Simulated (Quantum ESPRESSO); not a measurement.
# KCl (Sylvite): phonons by linear response, part 3 of 5

Wanted: phonon bands, density of states and zone-centre response of KCl (Sylvite).

Quantum ESPRESSO 7.5; DFT LDA, scalar-relativistic, plane waves, PseudoDojo norm-conserving pseudopotentials.

So far, highest frequency (cm⁻¹): step 7 (interpolated phonon bands) 222.

## 9. Zone-centre analysis

A rigid shift of the crystal must cost nothing, but grids and finite bases break this; the acoustic sum rule is imposed before the matrix is diagonalised again. With Born charges the intensities follow, and the static dielectric tensor.

dynmat.in reads:

```
&input
   fildyn = 'x.dyn1'
   asr = 'simple'
   fileig = 'dynmat.eig'
   lperm = .true.
/
```

The run is started by

```sh
> dynmat.x -in dynmat.in > dynmat.out
```

Numbers of over 12 decimals in the logs are rounded to 6 here.

Output:

```text
[banner, memory and clock lines left out]
Program DYNMAT v.7.5

     Reading Dynamical Matrix from file x.dyn1
     ...Force constants read
     ...epsilon and Z* read
     A direction for q was not specified:TO-LO splitting will be absent

     Polarizability (A^3 units)
     multiply by 0.664950 for Clausius-Mossotti correction
         6.742552    0.000000    0.000000
         0.000000    6.742552    0.000000
         0.000000    0.000000    6.742552

     IR activities are in (D/A)^2/amu units

# mode   [cm-1]    [THz]      IR
    1     -0.00   -0.0000    0.0000
    2     -0.00   -0.0000    0.0000
    3      0.00    0.0000    0.0000
    4    161.53    4.8426    1.5283
    5    161.53    4.8426    1.5283
    6    161.53    4.8426    1.5283

Electronic dielectric permittivity tensor (relative, adimensional)
         2.511617    0.000000    0.000000
         0.000000    2.511617    0.000000
         0.000000    0.000000    2.511617

 ... with zone-center polar mode contributions
         4.740238    0.000000   -0.000000
        -0.000000    4.740238    0.000000
        -0.000000    0.000000    4.740238
```

Wall time 0.45 s (1 thread of Arm Neoverse V1, shared host).

Numbers from this step:

```
mean static dielectric constant : 4.740
```

Unit eigenvectors of the mass-weighted matrix after the sum rule; no LO-TO term. The modes at Γ (shares of kinetic energy by element, %):

```
mode  frequency (cm⁻¹)  symmetry  K %  Cl %
   1               0.0  acoustic   52    48
   2               0.0  acoustic   52    48
   3               0.0  acoustic   52    48
   4             161.5       T1u   48    52
   5             161.5       T1u   48    52
   6             161.5       T1u   48    52
```

Displacements in mode 5 (161.5 cm⁻¹), the largest set to 1:
```
K1  -0.91  0.28  0.00
Cl2  1.00 -0.31  0.00
```

Degenerate modes summed, no LO-TO term. Infrared lines, with heights relative to the strongest:

```
position (cm⁻¹)  lines merged  label  IR intensity, relative
            162             3    T1u                     100
```

Static dielectric tensor (ions relaxed, fixed cell):

```
4.74 0.00 0.00
0.00 4.74 0.00
0.00 0.00 4.74
```

The rule moves no optical mode by more than 0.1 cm⁻¹.

## 10. Sum rules set otherwise (asr crystal)

The rule can be imposed in more than one way; the choices should agree where the raw error is small.

dynmat.in reads:

```
&input
   fildyn = 'x.dyn1'
   asr = 'crystal'
   fileig = 'dynmat.eig'
   lperm = .true.
/
```

The run is started by

```sh
> dynmat.x -in dynmat.in > dynmat.out
```

Output:

```text
[banner, memory and clock lines left out]
Program DYNMAT v.7.5

     Reading Dynamical Matrix from file x.dyn1
     ...Force constants read
     ...epsilon and Z* read
     Acoustic Sum Rule: || Z*(ASR) - Z*(orig)|| =    6.933687E-04
     Acoustic Sum Rule: ||dyn(ASR) - dyn(orig)||=    6.646811E-06
     A direction for q was not specified:TO-LO splitting will be absent

     Polarizability (A^3 units)
     multiply by 0.664950 for Clausius-Mossotti correction
         6.742552    0.000000    0.000000
         0.000000    6.742552    0.000000
         0.000000    0.000000    6.742552

     IR activities are in (D/A)^2/amu units

# mode   [cm-1]    [THz]      IR
    1     -0.00   -0.0000    0.0000
    2     -0.00   -0.0000    0.0000
    3     -0.00   -0.0000    0.0000
    4    161.53    4.8425    1.5283
    5    161.53    4.8425    1.5283
    6    161.53    4.8425    1.5283

Electronic dielectric permittivity tensor (relative, adimensional)
         2.511617    0.000000    0.000000
         0.000000    2.511617    0.000000
         0.000000    0.000000    2.511617

 ... with zone-center polar mode contributions
         4.740333    0.000000    0.000000
         0.000000    4.740333    0.000000
         0.000000    0.000000    4.740333
```

Elapsed: 0.45 s, on 1 thread.

Zone-centre frequencies as printed; negative means imaginary. Modes:

```
mode  frequency (cm⁻¹)
   1                 0
   2                 0
   3                 0
   4             161.5
   5             161.5
   6             161.5
```

Against the first rule no mode moves by more than 0.1 cm⁻¹.

## 11. Sum rules set otherwise: a sum rule for molecules or wires on a crystal

This rule also removes rotations, which suits wires and not a crystal; it is tried to see the harm.

dynmat.in reads:

```
&input
   fildyn = 'x.dyn1'
   asr = 'one-dim'
   fileig = 'dynmat.eig'
   lperm = .true.
/
```

The run is started by

```sh
> dynmat.x -in dynmat.in > dynmat.out
```

Output:

```text
[banner, memory and clock lines left out]
Program DYNMAT v.7.5

     Reading Dynamical Matrix from file x.dyn1
     ...Force constants read
     ...epsilon and Z* read
asr rotation axis in 1D system=    3
     Acoustic Sum Rule: || Z*(ASR) - Z*(orig)|| =    1.569450E+00
     Acoustic Sum Rule: ||dyn(ASR) - dyn(orig)||=    7.343295E-02
     A direction for q was not specified:TO-LO splitting will be absent

     Polarizability (A^3 units)
     multiply by 0.664950 for Clausius-Mossotti correction
         6.742552    0.000000    0.000000
         0.000000    6.742552    0.000000
         0.000000    0.000000    6.742552

     IR activities are in (D/A)^2/amu units

# mode   [cm-1]    [THz]      IR
    1     -0.00   -0.0000    0.0000
    2     -0.00   -0.0000    0.0000
    3     -0.00   -0.0000    0.0000
    4      0.00    0.0000    0.0000
    5    161.53    4.8425    1.5283
    6    161.53    4.8425    1.5283

Electronic dielectric permittivity tensor (relative, adimensional)
         2.511617    0.000000    0.000000
         0.000000    2.511617    0.000000
         0.000000    0.000000    2.511617

 ... with zone-center polar mode contributions
         3.625975   -1.114358    0.000000
        -1.114358    3.625975    0.000000
         0.000000    0.000000    4.740333
```

Elapsed: 0.45 s, on 1 thread.

The run ended normally, but on settings that are not sound.

The fault: a sum rule for molecules or wires on a crystal; 1 optical mode is projected out to zero frequency, as if it were a rotation, and the static dielectric tensor is spoilt.

For a crystal the rule has to be 'simple' or 'crystal'.

Zone-centre frequencies as printed; negative means imaginary. Modes:

```
mode  frequency (cm⁻¹)
   1                 0
   2                 0
   3                 0
   4                 0
   5             161.5
   6             161.5
```

## 12. Modes along a direction of q (1 0 0)

A longitudinal polar mode sets up a macroscopic field that stiffens it; the term hangs on the direction from which q goes to zero.

dynmat.in reads:

```
&input
   fildyn = 'x.dyn1'
   asr = 'simple'
   fileig = 'dynmat.eig'
   q(1) = 1.0
   q(2) = 0.0
   q(3) = 0.0
/
```

The run is started by

```sh
> dynmat.x -in dynmat.in > dynmat.out
```

Output:

```text
[banner, memory and clock lines left out]
Program DYNMAT v.7.5

     Reading Dynamical Matrix from file x.dyn1
     ...Force constants read
     ...epsilon and Z* read

     Polarizability (A^3 units)
     multiply by 0.664950 for Clausius-Mossotti correction
         6.742552    0.000000    0.000000
         0.000000    6.742552    0.000000
         0.000000    0.000000    6.742552

     IR activities are in (D/A)^2/amu units

# mode   [cm-1]    [THz]      IR
    1     -0.00   -0.0000    0.0000
    2     -0.00   -0.0000    0.0000
    3     -0.00   -0.0000    0.0000
    4    161.53    4.8426    1.5283
    5    161.53    4.8426    1.5283
    6    221.91    6.6528    1.5283
```

Wall time 0.45 s (1 thread).

Read from the output:

```
highest mode moved by the LO-TO term : 221.9 cm⁻¹
```

Zone-centre frequencies as printed; negative means imaginary. Modes:

```
mode  frequency (cm⁻¹)
   1                 0
   2                 0
   3                 0
   4             161.5
   5             161.5
   6             221.9
```

The field moves one mode, from 162 to 222 cm⁻¹; the others stay.

## 13. The dispersion under another sum rule (asr all)

The sum rule corrects the force constants themselves, so it can shift branches at any wavevector, low ones most.

matdyn.in reads:

```
&input
   asr = 'all'
   flfrc = 'x.fc'
   flfrq = 'x.freq'
   flvec = 'x.modes'
   q_in_band_form = .true.
   q_in_cryst_coord = .true.
/
8
  0.0000000   0.0000000   0.0000000   8  ! GAMMA
 -0.0000000   0.5000000   0.5000000   8  ! X
 -0.0000000   0.6250000   0.3750000   1  ! U
 -0.3750000   0.3750000  -0.0000000   8  ! K
  0.0000000   0.0000000   0.0000000   8  ! GAMMA
 -0.0000000   0.5000000  -0.0000000   8  ! L
 -0.2500000   0.5000000   0.2500000   8  ! W
 -0.0000000   0.5000000   0.5000000   1  ! X
```

The run is started by

```sh
> matdyn.x -in matdyn.in > matdyn.out
```

Output:

```text
[banner, memory and clock lines left out]
Program MATDYN v.7.5

 mass for atomic type   1 not given; uses mass from file x.fc
 mass for atomic type   2 not given; uses mass from file x.fc

     WARNING: To use asr = 'all' for infrared-active solids, i.e., solids with nonzero
     Born effective charge, one must set read_lr = .true. in the matdyn.x input. Also,
     the flfrc file must have been constructed with write_lr = .true. in the q2r.x input.
     If the system is infrared inactive and you have nonzero Born effective charge due to
     numerical noise, you can ignore this warning.

 Norm of the difference between old and new effective charges:    8.015e-17

 Huang before:    1   1   1   2,   residual stress:  -0.000000
 Huang before:    1   1   1   3,   residual stress:  -0.000000
 Huang before:    1   1   2   2,   residual stress:  -3e-16
 Huang before:    1   1   2   3,   residual stress:   0.000000
 Huang before:    1   1   3   3,   residual stress:   0.000000
 Huang before:    1   2   1   3,   residual stress:  -0.000000
 Huang before:    1   2   2   2,   residual stress:   0.000000
 Huang before:    1   2   2   3,   residual stress:  -0.000000
 Huang before:    1   2   3   3,   residual stress:   0.000000
 Huang before:    1   3   2   2,   residual stress:   0.000000
 Huang before:    1   3   2   3,   residual stress:  -0.000000
 Huang before:    1   3   3   3,   residual stress:   0.000000
 Huang before:    2   2   2   3,   residual stress:   0.000000
 Huang before:    2   2   3   3,   residual stress:   3e-16
 Huang before:    2   3   3   3,   residual stress:  -0.000000

 Norm of the difference between old and new force-constants:   8.30851e-07

   You are using asr="all", please consider citing C. Lin, S. Ponc\'e and N. Marzari, npj Comput Mater 8, 236 (2022).
```

It took 0.53 s on 1 thread.

At the labelled points the branches move by no more than 0.1 cm⁻¹. The log warns that this rule wants the long-range part of the force constants stored apart (write_lr, read_lr) in a polar crystal, which was not done.

## 14. A changed mass

Force constants don't depend on the masses, so an isotope effect costs no new response.

matdyn.in reads:

```
&input
   asr = 'simple'
   flfrc = 'x.fc'
   flfrq = 'x.freq'
   flvec = 'x.modes'
   q_in_band_form = .true.
   q_in_cryst_coord = .true.
   amass(1) = 39.098
   amass(2) = 70.9
/
8
  0.0000000   0.0000000   0.0000000   8  ! GAMMA
 -0.0000000   0.5000000   0.5000000   8  ! X
 -0.0000000   0.6250000   0.3750000   1  ! U
 -0.3750000   0.3750000  -0.0000000   8  ! K
  0.0000000   0.0000000   0.0000000   8  ! GAMMA
 -0.0000000   0.5000000  -0.0000000   8  ! L
 -0.2500000   0.5000000   0.2500000   8  ! W
 -0.0000000   0.5000000   0.5000000   1  ! X
```

The run is started by

```sh
> matdyn.x -in matdyn.in > matdyn.out
```

Output:

```text
[banner, memory and clock lines left out]
Program MATDYN v.7.5
```

Run time: 0.51 s. Hardware: 1 thread.

Matdyn.x, sum rule simple. The phonon branches at the labelled points (cm⁻¹):

```
    point  branch 1  branch 2  branch 3  branch 4  branch 5  branch 6
        Γ         0         0         0       139       139       191
  halfway        34        34        98       142       142       156
        X        46        46        83       144       144       153
  halfway        52        59        81       142       145       152
        U        66        76        83       135       146       150
jump to K        66        76        83       135       146       150
  halfway        42        76        88       122       143       170
        Γ         0         0         0       139       139       191
  halfway        56        56        72       131       131       182
        L        89        89       112       116       116       167
  halfway        79        79       100       125       137       156
        W        69        69        95       129       148       148
  halfway        54        70        80       139       146       152
        X        46        46        83       144       144       153
```

The phonon branches as a text plot (rows in cm⁻¹):

```
    187 |**                        *********
    179 |  **                    **         ***
    171 |    *                  *              ***
    163 |                     **                  ****
    155 |     **   ******                             **     ****
    147 |       *****************                       *********
    139 |*********     ***       **********           **     **
    131 |                 *      ****      ****      *  *****
    123 |                  *    *              *  ******
    115 |                   ****                ****
    107 |       **          **                  * ***
     99 |     **  *        *  **               *     *****
     91 |          **           *                ***      **
     83 |    *       **** * ****             ** *   **      *****
     75 |                ***    *           *  *      ***  **
     68 |               * **     **          **          *** *
     60 |  **          * *  **   **         *               * *
     52 |             ***     **   **      *                 ****
     44 |         ****          *  **      *                    *
     36 |     ****               **      **
     28 | *  *                       *   **
     20 |  **                      ***  *
     12 | *                          *  *
      4 |*                            **
         Γ           X  U|K            Γ         L        W     X
```

The top of the path falls from 222 to 191 cm⁻¹, a ratio of 0.86; a mode of that atom alone would give 0.71.

## 15. Ground state, volume × 0.97

Bonds stiffen under compression, so frequencies follow the volume; the atoms are not relaxed anew.

scf.in reads:

```
&control
   calculation = 'scf'
   prefix = 'x'
   outdir = './tmp'
   pseudo_dir = './pseudo'
   tprnfor = .true.
   tstress = .true.
/
&system
   ibrav = 2
   celldm(1) = 11.36423569
   nat = 2
   ntyp = 2
   ecutwfc = 79.0
   occupations = 'fixed'
   nbnd = 10
/
&electrons
   conv_thr = 1.0d-12
   mixing_beta = 0.7
   electron_maxstep = 100
/
ATOMIC_SPECIES
 K      39.0983  K.upf
 Cl     35.4500  Cl.upf
ATOMIC_POSITIONS crystal
 K      0.000000000   0.000000000   0.000000000
 Cl     0.500000000   0.500000000   0.500000000
K_POINTS automatic
 8 8 8 0 0 0
```

The run is started by

```sh
> OMP_NUM_THREADS=1 mpirun -n 4 pw.x -nk 4 -in scf.in > scf.out
```

Output:

```text
[banners, grids, parts of the stress and lines that vanish by symmetry left out]
[banner, memory and clock lines left out]
Program PWSCF v.7.5

[...]
kinetic-energy cutoff     =      79.0000  Ry
     charge density cutoff     =     316.0000  Ry
     scf convergence threshold =      1.0E-12
[...]
Exchange-correlation= SLA  PW   NOGX NOGC
                           (   1   4   0   0   0   0   0)
[...]
48 Sym. Ops., with inversion, found
[...]
number of k points=    29
[...]
End of self-consistent calculation
[...]
highest occupied, lowest unoccupied level (ev):     1.6464    6.8792
!    total energy              =     -92.93294951 Ry
[...]
convergence has been achieved in  10 iterations
[...]
atom    1 type  1   force =     0.00000000    0.00000000    0.00000000
     atom    2 type  2   force =     0.00000000    0.00000000    0.00000000
     Total force =     0.000000     Total SCF correction =     0.000000
[...]
total   stress  (Ry/bohr**3)                   (kbar)     P=        7.97
[...]
XML data file, charge density, pseudopotentials, collected wavefunctions
```

It took 8.8 s on 4 MPI ranks.

Read from the output:

| Property | Result |
| --- | --- |
| volume per atom | 27.19 Å³ |
| pressure | 0.797 GPa |
| gap on the k-mesh | 5.233 eV |

(Continued in part 4 of 5.)

[Host names and launcher messages were left out of these logs when they were recorded.]

[Logs are printed without paths, hosts, clocks, repeated set-up lines and the standing remarks that a program may print on its own settings, such as how far it seeks lower states.]

[Hosts, paths, dates, database ids (printed as entryN), source tags and the programs' standing remarks are cut or masked in the printed files.]
